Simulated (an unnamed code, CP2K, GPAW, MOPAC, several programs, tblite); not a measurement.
# AlGa3N4 from cheap methods to r2SCAN, part 2 of 2

AlGa3N4 is computed with 10 methods, from the cheapest up to r2SCAN.

Several programs; a static lattice, no spin polarisation. The steps go on from the part before.

## 6. PBE/SZV (small basis, CP2K 2026.2)

Input file run.inp:

```
&GLOBAL
 PROJECT run
 RUN_TYPE ENERGY_FORCE
 PRINT_LEVEL LOW
&END GLOBAL
&FORCE_EVAL
 METHOD QS
 STRESS_TENSOR ANALYTICAL
 &DFT
  BASIS_SET_FILE_NAME BASIS_MOLOPT
  POTENTIAL_FILE_NAME GTH_POTENTIALS
  &QS
   EXTRAPOLATION USE_GUESS
  &END QS
  &MGRID
   CUTOFF 500
   REL_CUTOFF 50
  &END MGRID
  &XC
   &XC_FUNCTIONAL PBE
   &END XC_FUNCTIONAL
  &END XC
  &KPOINTS
   SCHEME MONKHORST-PACK 5 5 5
   SYMMETRY F
   FULL_GRID F
  &END KPOINTS
  &SCF
   ADDED_MOS 14
   EPS_SCF 1e-6
   MAX_SCF 80
   &DIAGONALIZATION
   &END DIAGONALIZATION
   &MIXING
    METHOD BROYDEN_MIXING
    ALPHA 0.3
   &END MIXING
   &SMEAR
    METHOD FERMI_DIRAC
    ELECTRONIC_TEMPERATURE [K] 232
   &END SMEAR
   &PRINT
    &ITERATION_INFO
    &END ITERATION_INFO
   &END PRINT
  &END SCF
  &PRINT
   &BAND_STRUCTURE
    FILE_NAME bands.bs
    ADDED_MOS 6
    &KPOINT_SET
     UNITS B_VECTOR
     SPECIAL_POINT 0.00000000 0.00000000 0.00000000
     NPOINTS 0
    &END KPOINT_SET
    &KPOINT_SET
     UNITS B_VECTOR
     SPECIAL_POINT 0.00000000 0.50000000 0.00000000
     NPOINTS 0
    &END KPOINT_SET
    &KPOINT_SET
     UNITS B_VECTOR
     SPECIAL_POINT 0.50000000 0.50000000 0.00000000
     NPOINTS 0
    &END KPOINT_SET
    &KPOINT_SET
     UNITS B_VECTOR
     SPECIAL_POINT 0.50000000 0.50000000 0.50000000
     NPOINTS 0
    &END KPOINT_SET
    &KPOINT_SET
     UNITS B_VECTOR
     SPECIAL_POINT 0.25000000 0.00000000 0.00000000
     NPOINTS 0
    &END KPOINT_SET
    &KPOINT_SET
     UNITS B_VECTOR
     SPECIAL_POINT 0.00000000 0.25000000 0.00000000
     NPOINTS 0
    &END KPOINT_SET
    &KPOINT_SET
     UNITS B_VECTOR
     SPECIAL_POINT 0.00000000 0.00000000 0.25000000
     NPOINTS 0
    &END KPOINT_SET
    &KPOINT_SET
     UNITS B_VECTOR
     SPECIAL_POINT 0.25000000 0.25000000 0.00000000
     NPOINTS 0
    &END KPOINT_SET
    &KPOINT_SET
     UNITS B_VECTOR
     SPECIAL_POINT 0.25000000 0.00000000 0.25000000
     NPOINTS 0
    &END KPOINT_SET
    &KPOINT_SET
     UNITS B_VECTOR
     SPECIAL_POINT 0.00000000 0.25000000 0.25000000
     NPOINTS 0
    &END KPOINT_SET
    &KPOINT_SET
     UNITS B_VECTOR
     SPECIAL_POINT 0.25000000 0.25000000 0.25000000
     NPOINTS 0
    &END KPOINT_SET
   &END BAND_STRUCTURE
  &END PRINT
 &END DFT
 &SUBSYS
  &CELL
   A 4.46546438 0.00000000 0.00000000
   B -0.00000000 4.46546438 0.00000000
   C -0.00000000 0.00000000 4.46546438
  &END CELL
  &COORD
   SCALED
   Al -0.00000000 -0.00000000 0.00000000
   N 0.24465913 0.24465913 0.24465913
   Ga 0.50000000 0.50000000 0.00000000
   N 0.75534087 0.75534087 0.24465913
   Ga 0.50000000 -0.00000000 0.50000000
   N 0.75534087 0.24465913 0.75534087
   Ga -0.00000000 0.50000000 0.50000000
   N 0.24465913 0.75534087 0.75534087
  &END COORD
  &KIND Al
   BASIS_SET SZV-MOLOPT-SR-GTH
   POTENTIAL GTH-PBE
  &END KIND
  &KIND N
   BASIS_SET SZV-MOLOPT-SR-GTH
   POTENTIAL GTH-PBE
  &END KIND
  &KIND Ga
   BASIS_SET SZV-MOLOPT-SR-GTH
   POTENTIAL GTH-PBE
  &END KIND
 &END SUBSYS
 &PRINT
  &STRESS_TENSOR
  &END STRESS_TENSOR
  &FORCES
  &END FORCES
 &END PRINT
&END FORCE_EVAL
```

Started as:

```
$ cp2k.psmp -i run.inp
```

What it wrote (excerpt; [...] marks lines left out):

```text
[...]
 CP2K| version string:                                       CP2K version 2026.2
[...]
                             - Atoms:                                          8
[...]
                             - Spherical basis functions:                     47
[...]
 Number of electrons:                                                         62
[...]
     1 NoMix/Diag. 0.30E+00     1.59038590      -265.6025917986 -2.66E+02
[...]
    11 Broy./Diag. 0.30E+00     0.00000053      -265.5793824509 -2.27E-06
  *** SCF run converged in    11 steps ***
[...]
  Overlap energy of the core charge distribution:               0.00000001729825
  Self energy of the core charge distribution:               -396.92612513192091
  Core Hamiltonian energy:                                    120.55097695175823
  Hartree energy:                                              52.92135972783642
  Exchange-correlation energy:                                -42.12559401585425
  Electronic entropic energy:                                  -0.00000000000000
  Fermi energy:                                                 0.30167604136008
  Total energy:                                              -265.57938245088224
  Total energy (extrapolated to T->0):                       -265.57938245088224
[...]
 ENERGY| Total FORCE_EVAL ( QS ) energy [hartree]           -265.579382703984777
 FORCES| Atomic forces [hartree/bohr]
 FORCES|   Atom     x               y               z               |f|
 FORCES|      1 -4.96066569E-10  4.60209425E-09  1.02239109E-08   1.12229100E-08
 FORCES|      2  3.31672901E-03  3.31673392E-03  3.31674050E-03   5.74475263E-03
 FORCES|      3  1.16626009E-07  8.95143453E-08  1.55262530E-07   2.13824455E-07
 FORCES|      4 -3.31672745E-03 -3.31671889E-03  3.31673486E-03   5.74473980E-03
 FORCES|      5  1.17521064E-07  1.36193257E-07  6.06488530E-08   1.89837001E-07
 FORCES|      6 -3.31671987E-03  3.31672642E-03 -3.31671019E-03   5.74472552E-03
 FORCES|      7  1.16281707E-07  8.86447907E-08  6.18353689E-08   1.58754361E-07
 FORCES|      8  3.31671867E-03 -3.31671015E-03 -3.31670292E-03   5.74471123E-03
 FORCES| Sum     3.50288446E-07  3.50255535E-07  3.50224919E-07
 FORCES| Total atomic force                                       6.06661709E-07
[...]
```

Gap 2.50 eV; pressure 14.3 GPa.

Further single points at scaled volumes (the reference cell, shape and fractional coordinates held; logs not shown):

```
volume (Å³/atom)  energy (meV/atom, from the lowest)
            9.79                               292.3
           10.46                               124.0
           11.13                                34.2
           11.80                                 0.0
           12.47                                 7.7
```

A third-order Birch-Murnaghan fit gives V₀ = 11.99 Å³ an atom and B₀ = 161 GPa, with shape and fractional coordinates held.

## 7. PBE (plane waves, the unnamed code)

Input file input.yaml:

```yaml
crystal:
  lattice:
    - [4.4654643848, 0.0, 0.0]
    - [0.0, 4.4654643848, 0.0]
    - [0.0, 0.0, 4.4654643848]
  atoms:
    - { symbol: Al, position: [0.0, 0.0, 0.0] }
    - { symbol: "N", position: [0.2446591301, 0.2446591301, 0.2446591301] }
    - { symbol: Ga, position: [0.5, 0.5, 0.0] }
    - { symbol: "N", position: [0.7553408699, 0.7553408699, 0.2446591301] }
    - { symbol: Ga, position: [0.5, 0.0, 0.5] }
    - { symbol: "N", position: [0.7553408699, 0.2446591301, 0.7553408699] }
    - { symbol: Ga, position: [0.0, 0.5, 0.5] }
    - { symbol: "N", position: [0.2446591301, 0.7553408699, 0.7553408699] }
kpoints:
  mp_grid: { grid: [6, 6, 6] }
  band_path:
    path: [[0.0, 0.0, 0.0], [0.0, 0.5, 0.0], [0.5, 0.5, 0.0], [0.5, 0.5, 0.5]]
    npoints: 1
hamiltonian:
  xc: pbe
scf:
  occupations: { method: fixed }
  n_extra_bands: 6
output:
  forces: true
  stress: true
  eigenvalues: true
```

Started as:

```
$ dft run input.yaml --threads 2 --pin off --max-ram 3686MiB --backend cpu --events-out ev --progress --plain --runs-dir out
```

What it wrote (excerpt; [...] marks lines left out):

```text
Warning: RAYON_NUM_THREADS=2 ignored (pool sized by the plan → 2); use --threads N
scf.n_extra_bands = 6 over 31 filled bands (N_el = 62.0): the run solves 37 bands
[...]
Pseudopotentials: kind: paw
Pseudopotential: Al, paw, valence charge 3, recommended cutoff 420 eV (normal), Al.paw
Pseudopotential: N, paw, valence charge 5, recommended cutoff 420 eV (normal), N.paw
Pseudopotential: Ga, paw, valence charge 13, recommended cutoff 420 eV (normal), Ga.paw
Functional definition: PBE
[...]
Crystal: 8 atoms, lattice volume = 89.043 Å³
Basis set: ecut = 420 eV, 1743 PW (Γ), exchange–correlation on 60×60×60 points (8 copies of the dense FFT grid, shifted against one another)
Bands: 37, of which v1, the nominal top of the filled ones, is band 31 counted from 1 (30 counted from 0)
Symmetry: 24 space group operations
Space group: P-43m (ITA 215), of the structure as read, at distance tolerance 4.5e-5 Å
[...]
NSCF: frozen V_eff on 4 k-points
SCF converged after 6 iterations
Free energy (F): -13427.870087 eV
[...]
E sigma→0 (E₀):  -13427.870087 eV
Fermi energy:    9.054603 eV
[...]
--- Forces (eV/Å), atoms counted from 1 ---
  atom   1  Al    -0.00000000     0.00000000     0.00000000
  atom   2  N     -0.04541056    -0.04541056    -0.04541056
  atom   3  Ga    -0.00000000     0.00000000     0.00000000
  atom   4  N      0.04541056     0.04541056    -0.04541056
  atom   5  Ga    -0.00000000    -0.00000000    -0.00000000
  atom   6  N      0.04541056    -0.04541056     0.04541056
  atom   7  Ga    -0.00000000     0.00000000     0.00000000
  atom   8  N     -0.04541056     0.04541056     0.04541056
[...]
--- Stress (GPa, compression-positive) ---
        5.827536      -0.000000       0.000000
        0.000000       5.827536      -0.000000
        0.000000      -0.000000       5.827536
  P = ⅓ Tr σ = 5.8275 GPa (58.275 kbar)
--- Band table (eV; the first three rows and the last of 20) ---
[...]
```

Run time: 3.2 s. Hardware: 2 threads of Arm Neoverse V2, shared host; peak memory 0.33 GiB.

Gap 2.36 eV; pressure 5.8 GPa.

An earlier relaxation at this level, not shown, gives 11.48 Å³ an atom.

Further single points at scaled volumes (its own cell, shape and fractional coordinates held; logs not shown):

| volume (Å³/atom) | energy (meV/atom, from the lowest) |
| --- | --- |
| 10.79 | 25.6 |
| 11.13 | 6.1 |
| 11.48 | 0.0 |
| 11.82 | 5.4 |
| 12.17 | 20.6 |

A third-order Birch-Murnaghan fit gives V₀ = 11.48 Å³ an atom and B₀ = 177 GPa, with shape and fractional coordinates held.

## 8. r2SCAN (plane waves, the unnamed code)

Edit input.yaml of step 7 so:

```diff
@@ -20,3 +20,3 @@
 hamiltonian:
-  xc: pbe
+  xc: r2scan
 scf:
```

Started as:

```
$ dft run input.yaml --threads 2 --pin off --max-ram 3686MiB --backend cpu --events-out ev --progress --plain --runs-dir out
```

What it wrote (excerpt; [...] marks lines left out):

```text
Warning: RAYON_NUM_THREADS=2 ignored (pool sized by the plan → 2); use --threads N
scf.n_extra_bands = 6 over 31 filled bands (N_el = 62.0): the run solves 37 bands
[...]
[... 1 set-up line as earlier in the session ...]
Pseudopotential: Al, paw, valence charge 3, recommended cutoff 500 eV (meta_gga), Al.paw
Pseudopotential: N, paw, valence charge 5, recommended cutoff 500 eV (meta_gga), N.paw
Pseudopotential: Ga, paw, valence charge 13, recommended cutoff 500 eV (meta_gga), Ga.paw
Functional definition: r2SCAN
[...]
Crystal: 8 atoms, lattice volume = 89.043 Å³
Basis set: ecut = 500 eV, 2301 PW (Γ), exchange–correlation on 144×144×144 points (64 copies of the dense FFT grid, shifted against one another)
Bands: 37, of which v1, the nominal top of the filled ones, is band 31 counted from 1 (30 counted from 0)
[... 2 set-up lines as earlier in the session ...]
[...]
NSCF: frozen V_eff on 4 k-points
SCF converged after 8 iterations
Free energy (F): -13457.550728 eV
[...]
E sigma→0 (E₀):  -13457.550728 eV
Fermi energy:    8.783823 eV
[...]
--- Forces (eV/Å), atoms counted from 1 ---
  atom   1  Al    -0.00000000    -0.00000000    -0.00000000
  atom   2  N     -0.00066844    -0.00066844    -0.00066844
  atom   3  Ga    -0.00000000     0.00000000     0.00000000
  atom   4  N      0.00066844     0.00066844    -0.00066844
  atom   5  Ga    -0.00000000     0.00000000     0.00000000
  atom   6  N      0.00066844    -0.00066844     0.00066844
  atom   7  Ga    -0.00000000    -0.00000000     0.00000000
  atom   8  N     -0.00066844     0.00066844     0.00066844
[...]
--- Stress (GPa, compression-positive) ---
       -0.007652      -0.000000       0.000000
       -0.000000      -0.007652      -0.000000
        0.000000      -0.000000      -0.007652
  P = ⅓ Tr σ = -0.0077 GPa (-0.077 kbar)
--- Band table (eV; the first three rows and the last of 20) ---
[...]
```

Run time: 8.4 s. Hardware: 2 threads of Arm Neoverse V2, shared host; peak memory 0.51 GiB.

Gap 2.82 eV; pressure 0.0 GPa.

An earlier relaxation at this level, not shown, gives 11.13 Å³ an atom.

Further single points at scaled volumes (its own cell, shape and fractional coordinates held; logs not shown):

```csv
volume (Å³/atom),"energy (meV/atom, from the lowest)"
10.46,27.8
10.80,6.6
11.13,0.0
11.46,6.0
11.80,22.7
```

A third-order Birch-Murnaghan fit gives V₀ = 11.13 Å³ an atom and B₀ = 200 GPa, with shape and fractional coordinates held.

## 9. The ladder

Run the same way but not shown above: PM7, coarse PBE, GLLB-SC.

Gap and time are those of the single point on the reference cell; the volume comes from each method's relaxation, or else from its energy curve; the modulus is at fixed shape. Times are rough (shared host). GLLB-SC's gap includes its derivative discontinuity.

| method | kind | gap (eV) | volume (Å³/atom) | B₀ (GPa) | atoms computed | CPU time |
| --- | --- | --- | --- | --- | --- | --- |
| PM6 | semi-empirical | 5.97 | – | – | 64 | – |
| PM7 | semi-empirical | 7.40 | 12.04 | 415 | 64 | – |
| GFN1-xTB (tblite) | tight binding | 1.27 | – | – | 64 | – |
| GFN2-xTB (tblite) | tight binding | 2.21 | 10.68 | 144 | 64 | – |
| PBE/DZVP | small basis | 2.38 | 11.58 | 171 | 8 | – |
| PBE/SZV | small basis | 2.50 | 11.99 | 161 | 8 | – |
| coarse PBE | low cutoff and mesh | 1.99 | – | – | 8 | 1 s |
| GLLB-SC | model potential | 3.48 | – | – | 8 | – |
| PBE | plane waves | 2.36 | 11.48 | 177 | 8 | 6.2 s |
| r2SCAN | plane waves | 2.82 | 11.13 | 200 | 8 | 16 s |

## 10. Results

This closing draws on all 2 parts.

```
                                               quantity                                                        value
                                                 r2SCAN                       gap 2.82 eV, 11.13 Å³/atom, B₀ 200 GPa
         gap: nearest and farthest of the other methods                           PBE/SZV (-0.32 eV), PM7 (+4.58 eV)
      volume: nearest and farthest of the other methods  GFN2-xTB (tblite), PBE/DZVP (about 4.0 % off); PM7 (+8.1 %)
bulk modulus: nearest and farthest of the other methods                               PBE/DZVP (-14 %), PM7 (+107 %)
```

What this shows: For the gap, of the 8 methods compared (full PBE left aside), PBE/SZV comes nearest to r2SCAN and PM7 is farthest. For the volume (full PBE left aside), GFN2-xTB (tblite), PBE/DZVP tie for nearest to r2SCAN; PM7 is farthest. Among the 4 methods compared for the bulk modulus (full PBE left aside), PBE/DZVP is nearest to r2SCAN and PM7 farthest. A minimal basis or a coarse cutoff and mesh shifts results by its own error, so closeness to r2SCAN can be chance. Cluster runs see only the k-points that fold onto the zone centre, so their gaps can miss the band edges. GLLB-SC is compared with its derivative discontinuity added. No volume is given for PM6, GFN1-xTB (tblite), coarse PBE, which can hide a larger miss. r2SCAN is a yardstick, not the truth: it usually gives gaps below the measured ones.
